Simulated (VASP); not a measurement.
# MgO in VASP: a series of runs

Runs on MgO. Level: PBE+D3(BJ). Tasks: single point.

All numbers are computed with VASP 6.6.1; they aren't measurements. Logs are shortened: lines on timing, memory, paths and dates and some standing lists are left out, and cuts for length are marked.

### 1 The slab as given

The cell holds a slab with vacuum, 4 atoms: a = 3.295 Å, b = 3.295 Å, c = 17.500 Å, α = 90.00°, β = 90.00°, γ = 120.00°.

The cell was built by a generator and needn't be a form met in nature.

### 2 Single point, PBE+D3(BJ)

INCAR reads:

```
SYSTEM = MgO
PREC     = Accurate       ! precision mode
ENCUT    = 520            ! plane-wave cutoff, eV
EDIFF    = 1E-6           ! SCF threshold, eV
ISMEAR   = 0              ! smearing method
SIGMA    = 0.05           ! smearing width, eV
LREAL    = .FALSE.        ! projectors in reciprocal space
LASPH    = .TRUE.         ! aspherical terms in the spheres
NELM     = 100            ! most SCF steps
ALGO     = Normal         ! electronic algorithm
ISIF     = 2              ! what is computed and relaxed
LWAVE    = .FALSE.        ! write WAVECAR
LCHARG   = .FALSE.        ! write CHGCAR
LDIPOL   = .TRUE.       
IDIPOL   = 3            
DIPOL    = 0.5 0.5 0.355
GGA      = PE             ! functional
IVDW     = 12             ! dispersion correction
NBANDS   = 16             ! bands
```

KPOINTS reads:

```
Automatic mesh
0
G
  9 9 1
  0 0 0
```

POSCAR reads:

```
MgO
1.0
    3.2945171183      0.0000000000      0.0000000000
   -1.6472585592      2.8531355176      0.0000000000
    0.0000000000      0.0000000000     17.5000000000
Mg O
2 2
Direct
    0.3333333333      0.6666666667      0.2571428571
    0.8333333333      1.0000000000      0.4524906397
    0.6666666667      0.3333333333      0.2562674284
    0.5000000000      1.3333333333      0.4533721188
```

Potentials or basis: VASP PAW PBE potentials, release 64 (Mg, O).

Launch:

```bash
> cat potpaw_PBE.64/Mg/POTCAR potpaw_PBE.64/O/POTCAR > POTCAR
> mpirun -np 1 vasp_std > vasp.out
```

OUTCAR:

```text
SYSTEM = MgO
   PREC = Accurate
   ENCUT = 520
   EDIFF = 1E-6
   ISMEAR = 0
   LREAL = .FALSE.
   LASPH = .TRUE.
   NELM = 100
   ISIF = 2
   GGA = PE
   IVDW = 12
 IVDW          = 12

 ion  position               nearest neighbor table
   1  0.333  0.667  0.257-   3 1.90   3 1.90   3 1.90
   2  0.833  0.000  0.452-   4 1.90   4 1.90   4 1.90
   3  0.667  0.333  0.256-   1 1.90   1 1.90   1 1.90
   4  0.500  0.333  0.453-   2 1.90   2 1.90   2 1.90

  LATTYP: Found a hexagonal cell.
 ALAT       =     3.2945171183
 C/A-ratio  =     5.3118558416

  Lattice vectors:

 A1 = (   3.2945171183,   0.0000000000,   0.0000000000)
 A2 = (  -1.6472585592,   2.8531355176,   0.0000000000)
 A3 = (   0.0000000000,   0.0000000000,  17.5000000000)

Analysis of symmetry for initial positions (statically):
=====================================================================
 Subroutine PRICEL returns:
 Original cell was already a primitive cell.

 Routine SETGRP: Setting up the symmetry group for a
 hexagonal supercell.

 Subroutine GETGRP returns: Found  2 space group operations
 (whereof  1 operations were pure point group operations)
 out of a pool of 24 trial point group operations.

The static configuration has the point symmetry C_1 .
 The point group associated with its full space group is S_2 .

Analysis of symmetry for dynamics (positions and initial velocities):
=====================================================================
 Subroutine PRICEL returns:
 Original cell was already a primitive cell.

 Routine SETGRP: Setting up the symmetry group for a
 hexagonal supercell.

 Subroutine GETGRP returns: Found  2 space group operations
 (whereof  1 operations were pure point group operations)
 out of a pool of 24 trial point group operations.

The dynamic configuration has the point symmetry C_1 .
 The point group associated with its full space group is S_2 .

 Subroutine INISYM returns: Found  2 space group operations
 (whereof  1 operations are pure point group operations),
 and found     1 'primitive' translations

----------------------------------------------------------------------------------------

                                     Primitive cell

  volume of cell :     164.4948

  direct lattice vectors                    reciprocal lattice vectors
     3.294517118  0.000000000  0.000000000     0.303534620  0.175245794  0.000000000
    -1.647258559  2.853135518  0.000000000     0.000000000  0.350491589  0.000000000
     0.000000000  0.000000000 17.500000000     0.000000000  0.000000000  0.057142857

  length of vectors
     3.294517118  3.294517118 17.500000000     0.350491589  0.350491589  0.057142857

  position of ions in fractional coordinates (direct lattice)
     0.333333333  0.666666667  0.257142857
     0.833333333  0.000000000  0.452490640
     0.666666667  0.333333333  0.256267428
     0.500000000  0.333333333  0.453372119

  ion indices of the primitive-cell ions
   primitive index   ion index
                 1           1
                 2           2
                 3           3
                 4           4

----------------------------------------------------------------------------------------

 KPOINTS: Automatic mesh

Automatic generation of k-mesh.
 Grid dimensions read from file:
 generate k-points for:    9    9    1

 Generating k-lattice:

  Cartesian coordinates                     Fractional coordinates (reciprocal lattice)
     0.033726069  0.019471755  0.000000000     0.111111111 -0.000000000  0.000000000
     0.000000000  0.038943510  0.000000000     0.000000000  0.111111111  0.000000000
     0.000000000  0.000000000  0.057142857     0.000000000  0.000000000  1.000000000

  Length of vectors
     0.038943510  0.038943510  0.057142857

  Shift w.r.t. Gamma in fractional coordinates (k-lattice)
     0.000000000  0.000000000  0.000000000

 Subroutine IBZKPT returns following result:
 ===========================================

 Found     41 irreducible k-points:

 Following reciprocal coordinates:
            Coordinates               Weight
  0.000000  0.000000  0.000000      1.000000
  0.111111 -0.000000  0.000000      2.000000
  0.000000  0.111111  0.000000      2.000000
 -0.111111  0.111111  0.000000      2.000000
  0.222222 -0.000000  0.000000      2.000000
  0.000000  0.222222  0.000000      2.000000
[... 16 lines left out ...]
  0.333333  0.111111  0.000000      2.000000
 -0.111111  0.444444  0.000000      2.000000
 [... further k-points ...]
   k-points           NKPTS =     41   k-points in BZ     NKDIM =     41   number of bands    NBANDS=     16
   number of dos      NEDOS =    301   number of ions     NIONS =      4
   total plane-waves  NPLWV = 109760
   dimension x,y,z NGX =    28 NGY =   28 NGZ =  140
   dimension x,y,z NGXF=    56 NGYF=   56 NGZF=  280
   ions per type =               2   2
   NGX,Y,Z   is equivalent  to a cutoff of  14.13, 14.13, 13.30 a.u.
   NGXF,Y,Z  is equivalent  to a cutoff of  28.26, 28.26, 26.60 a.u.
 SYSTEM =  MgO
   PREC   = accura    normal or accurate (medium, high low for compatibility)
   ISTART =      0    job   : 0-new  1-cont  2-samecut
   ICHARG =      2    charge: 1-file 2-atom 10-const
   ISPIN  =      1    spin polarized calculation?
   LNONCOLLINEAR =      F non collinear calculations
   LSORBIT =      F    spin-orbit coupling
   LASPH  =      T    aspherical Exc in radial PAW
   ENCUT  =  520.0 eV  38.22 Ry    6.18 a.u.   6.13  6.13 32.54*2*pi/ulx,y,z
   NELM   =    100;   NELMIN=  2; NELMDL= -5     # of ELM steps
   EDIFF  = 0.1E-05   stopping-criterion for ELM
   LREAL  =      F    real-space projection
   EDIFFG = 0.1E-04   stopping-criterion for IOM
   NSW    =      0    number of steps for IOM
   IBRION =     -1    ionic relax: 0-MD 1-quasi-New 2-CG
   NFREE  =      0    steps in history (QN), initial steepest desc. (CG)
   ISIF   =      2    stress and relaxation
   ISYM   =      2    0-nonsym 1-usesym 2-fastsym
   POTIM  = 0.5000    time-step for ionic-motion
   TEBEG  =    0.0;   TEEND  =   0.0 temperature during run
   PSTRESS=    0.0 pullay stress
   NELECT =      16.0000    total number of electrons
   NUPDOWN=      -1.0000    fix difference up-down
   EMIN   =  10.00;   EMAX   =-10.00  energy-range for DOS
   EFERMI =   0.00;   METHOD = LEGACY
   ISMEAR =     0;   SIGMA  =   0.05  broadening in eV -4-tet -1-fermi 0-gaus
   EFERMI_NEDOS =   21; number of points for ismear=-14 and -15
   IALGO  =     38    algorithm
   IMIX   =      4    mixing-type and parameters
     AMIX     =   0.40;   BMIX     =  1.00
     AMIX_MAG =   1.60;   BMIX_MAG =  1.00
  volume/ion in A,a.u.               =      41.12       277.52
  Fermi-wavevector in a.u.,A,eV,Ry     =   0.752889  1.422753  7.712344  0.566841
  Thomas-Fermi vector in A             =   1.850203
   LORBIT       =      0    0 simple, 1 ext, 2 COOP (PROOUT), +10 PAW based schemes
   GGA     = PE    functional components
   LHFCALC =     F    Hartree Fock is set to
   AEXX    =    0.0000 exact exchange contribution
   IVDW    =    12    specifies the selected vdW correction
   LEPSILON=     F    determine dielectric tensor
   LRPA    =     F    only Hartree local field effects (RPA)
 non-spin polarized calculation
 Gauss-broadening in eV      SIGMA  =   0.05
  energy-cutoff  :      520.00
  volume of cell :      164.49
 maximum number of plane-waves:      4470
 NGX is ok and might be reduce to    28
   NGX = 13   NGY = 13   NGZ = 65

 dipolmoment           0.000000      0.000000      0.000172 electrons x Angstroem

 number of electron      15.9999998 magnetization

 dipolmoment           0.000000      0.000000     -0.000563 electrons x Angstroem

 Free energy of the ion-electron system (eV)
  ---------------------------------------------------
  ext. energy  EPLUGINS =         0.00000000
  ---------------------------------------------------
  free energy    TOTEN  =       -21.94861441 eV

  energy without entropy =      -21.94861441  energy(sigma->0) =      -21.94861441

 E-fermi :  -3.2806     XC(G=0):  -3.7408

 val. band max:       -3.4912657562   @ k =   0.3333   0.3333   0.0000
 cond. band min:      -0.7247703014   @ k =   0.0000   0.0000   0.0000
 fundamental gap:      2.7664954548
 Fermi energy:        -3.2806147341

 k-point     1 :       0.0000    0.0000    0.0000
  band No.  band energies     occupation
      1     -19.1059      2.00000
      2     -19.0357      2.00000
      3      -5.1719      2.00000
      4      -4.2184      2.00000
      5      -4.0718      2.00000
      6      -4.0559      2.00000
[... 8 lines left out ...]
     15       5.0220      0.00000
     16       7.7258      0.00000

 k-point     2 :       0.1111   -0.0000    0.0000
  band No.  band energies     occupation
      1     -19.0584      2.00000
      2     -18.9907      2.00000
      3      -5.0815      2.00000
      4      -4.4097      2.00000
      5      -4.3568      2.00000
      6      -4.1133      2.00000
[... 8 lines left out ...]
     15       5.2791      0.00000
     16       7.9227      0.00000

 k-point     3 :       0.0000    0.1111    0.0000
  band No.  band energies     occupation
      1     -19.0584      2.00000
      2     -18.9906      2.00000
      3      -5.0818      2.00000
      4      -4.4106      2.00000
      5      -4.3647      2.00000
      6      -4.1195      2.00000
[... 8 lines left out ...]
     15       5.2780      0.00000
     16       7.9224      0.00000

 k-point     4 :      -0.1111    0.1111    0.0000
  band No.  band energies     occupation
      1     -19.0583      2.00000
      2     -18.9907      2.00000
      3      -5.0820      2.00000
      4      -4.4163      2.00000
      5      -4.3611      2.00000
      6      -4.1080      2.00000
[... 8 lines left out ...]
     15       5.2778      0.00000
     16       7.9088      0.00000

 k-point     5 :       0.2222   -0.0000    0.0000
  band No.  band energies     occupation
      1     -18.9355      2.00000
      2     -18.8747      2.00000
      3      -5.1807      2.00000
      4      -4.9752      2.00000
      5      -4.7041      2.00000
      6      -4.1750      2.00000
[... 8 lines left out ...]
     15       5.9596      0.00000
     16       7.8108      0.00000

 k-point     6 :       0.0000    0.2222    0.0000
  band No.  band energies     occupation
      1     -18.9358      2.00000
      2     -18.8741      2.00000
      3      -5.1956      2.00000
      4      -4.9674      2.00000
      5      -4.7111      2.00000
      6      -4.1640      2.00000
[... 8 lines left out ...]
     15       5.9487      0.00000
     16       7.9139      0.00000
[... 267 lines left out ...]
 k-point    21 :       0.1111    0.2222    0.0000
  band No.  band energies     occupation
      1     -18.8396      2.00000
      2     -18.7831      2.00000
      3      -5.5203      2.00000
      4      -5.3014      2.00000
      5      -4.5057      2.00000
      6      -4.3228      2.00000
[... 8 lines left out ...]
     15       6.4364      0.00000
     16       7.0192      0.00000

 k-point    22 :       0.3333   -0.1111    0.0000
  band No.  band energies     occupation
      1     -18.8389      2.00000
      2     -18.7841      2.00000
      3      -5.5103      2.00000
      4      -5.3096      2.00000
      5      -4.4966      2.00000
      6      -4.3273      2.00000
[... 8 lines left out ...]
     15       6.3726      0.00000
     16       7.0159      0.00000

 k-point    23 :       0.3333    0.1111    0.0000
  band No.  band energies     occupation
      1     -18.7178      2.00000
      2     -18.6697      2.00000
      3      -5.9162      2.00000
      4      -5.7140      2.00000
      5      -4.4632      2.00000
      6      -4.3844      2.00000
[... 8 lines left out ...]
     15       6.2874      0.00000
     16       6.7254      0.00000

 k-point    24 :      -0.1111    0.4444    0.0000
  band No.  band energies     occupation
      1     -18.7183      2.00000
      2     -18.6685      2.00000
      3      -5.9417      2.00000
      4      -5.7078      2.00000
      5      -4.4503      2.00000
      6      -4.3885      2.00000
[... 8 lines left out ...]
     15       6.2173      0.00000
     16       6.8385      0.00000

 [... further k-points ...]

------------------------ aborting loop because EDIFF is reached ----------------------------------------

 vacuum level on the upper side and lower side of the slab       (xc-potential included)        -0.126        -0.116

 Edisp (eV)   -0.47935

 E8    (eV) :    -0.1964

  FORCE on cell =-STRESS in cart. coord.  units (eV):
  Direction    XX          YY          ZZ          XY          YZ          ZX
  --------------------------------------------------------------------------------------
  -------------------------------------------------------------------------------------
  Total      -0.16630    -0.25935    -0.05373     0.17531     0.13982    -0.21588
  in kB      -1.61978    -2.52608    -0.52331     1.70754     1.36183    -2.10265
  external pressure =       -1.56 kB  Pullay stress =        0.00 kB

 VOLUME and BASIS-vectors are now :
 -----------------------------------------------------------------------------
  energy-cutoff  :      520.00
  volume of cell :      164.49
      direct lattice vectors                 reciprocal lattice vectors
     3.294517118  0.000000000  0.000000000     0.303534620  0.175245794  0.000000000
    -1.647258559  2.853135518  0.000000000     0.000000000  0.350491589  0.000000000
     0.000000000  0.000000000 17.500000000     0.000000000  0.000000000  0.057142857

 POSITION                                       TOTAL-FORCE (eV/Angst)
 -----------------------------------------------------------------------------------
     -0.00000      1.90209      4.50000        -0.009741     -0.026645      0.000841
      2.74543      0.00000      7.91859         0.009741      0.026645     -0.000841
      1.64726      0.95105      4.48468         0.072288     -0.014275      0.000428
      1.09817      0.95105      7.93401        -0.072288      0.014275     -0.000428
 -----------------------------------------------------------------------------------
    total drift:                               -0.000124     -0.000021     -0.166971

  FREE ENERGIE OF THE ION-ELECTRON SYSTEM (eV)
  ---------------------------------------------------
  free  energy   TOTEN  =       -22.4279643211 eV

  energy  without entropy=      -22.4279643211  energy(sigma->0) =      -22.42796432

 vacuum level on the upper side and lower side of the slab         1.830         1.842
```

It took 1.8 min on 1 thread of Intel Xeon Platinum 8559C (Emerald Rapids), shared host; peak memory 0.36 GiB.

Results:

| Item | Value |
| --- | --- |
| Free energy | -22.4280 eV |
| Largest force | 0.074 eV/Å |
| Band gap on the k mesh | 2.77 eV, indirect (least direct gap 3.31 eV) |
| Dispersion energy per atom | -0.120 eV |

Forces in eV/Å, atoms in the order of the input:
```
Mg  -0.010 -0.027  0.001
Mg   0.010  0.027 -0.001
O    0.072 -0.014  0.000
O   -0.072  0.014  0.000
```

Levels at points of the mesh, in eV from the valence-band top:
```csv
k point,band 6,band 7,band 8,band 9,band 10,band 11
"(0.00, 0.00, 0.00)",-0.56,-0.55,-0.54,2.77,4.12,5.06
```

As with any semilocal functional, this PBE gap is likely too small.

### 3 Single point, PBE+D3(BJ)

INCAR reads:

```
PREC     = Accurate       # precision mode
ENCUT    = 520            # plane-wave cutoff, eV
EDIFF    = 1E-6           # SCF threshold, eV
ISMEAR   = 0              # smearing method
SIGMA    = 0.05           # smearing width, eV
LREAL    = False          # projectors in reciprocal space
LASPH    = True           # aspherical terms in the spheres
NELM     = 100            # most SCF steps
ALGO     = Normal         # electronic algorithm
ISIF     = 2              # what is computed and relaxed
LWAVE    = False          # write WAVECAR
LCHARG   = False          # write CHGCAR
LDIPOL   = True         
IDIPOL   = 3            
DIPOL    = 0.5 0.5 0.318
GGA      = PE             # functional
IVDW     = 12             # dispersion correction
NBANDS   = 16             # bands
ISYM     = 0
```

KPOINTS reads:

```
Automatic mesh
0
Gamma
  9 9 1
  0.5 0.5 0
```

POSCAR reads:

```
MgO
1.0
    3.2945171183      0.0000000000      0.0000000000
   -1.6472585592      2.8531355176      0.0000000000
    0.0000000000      0.0000000000     17.5000000000
Mg O
2 2
Direct
    0.3333333333      0.6666666667      0.2571428571
    0.6666666667      1.3333333333      0.3790216635
    0.6666666667      0.3333333333      0.2531608149
    0.3333333333      1.6666666667      0.3830090894
```

Potentials or basis: VASP PAW PBE potentials, release 64 (Mg, O).

Launch:

```bash
> cat potpaw_PBE.64/Mg/POTCAR potpaw_PBE.64/O/POTCAR > POTCAR
> mpirun -np 1 vasp_std > vasp.out
```

Run time: 4.9 min. Hardware: 1 thread of Intel Xeon Platinum 8559C (Emerald Rapids), shared host; peak memory 0.52 GiB.

The run converged. Its results:

| Quantity | Value |
| --- | --- |
| Free energy | -23.2690 eV |
| Largest force | 0.019 eV/Å |
| Band gap on the k mesh | 3.85 eV, indirect (least direct gap 4.19 eV) |
| Dispersion energy per atom | -0.147 eV |

Forces on the atoms (eV/Å):
```
Mg   0.000  0.000  0.019
Mg   0.000  0.000 -0.018
O    0.000  0.000  0.003
O    0.000  0.000 -0.004
```

Levels at points of the mesh, in eV from the valence-band top:
| k point | band 6 | band 7 | band 8 | band 9 | band 10 | band 11 |
| --- | --- | --- | --- | --- | --- | --- |
| (0.50, 0.50, 0.00) | -0.73 | -0.44 | -0.25 | 7.43 | 8.22 | 8.41 |
| (0.50, 0.00, 0.00) | -0.73 | -0.44 | -0.25 | 7.43 | 8.22 | 8.41 |
| (0.00, 0.50, 0.00) | -0.73 | -0.44 | -0.25 | 7.43 | 8.22 | 8.41 |
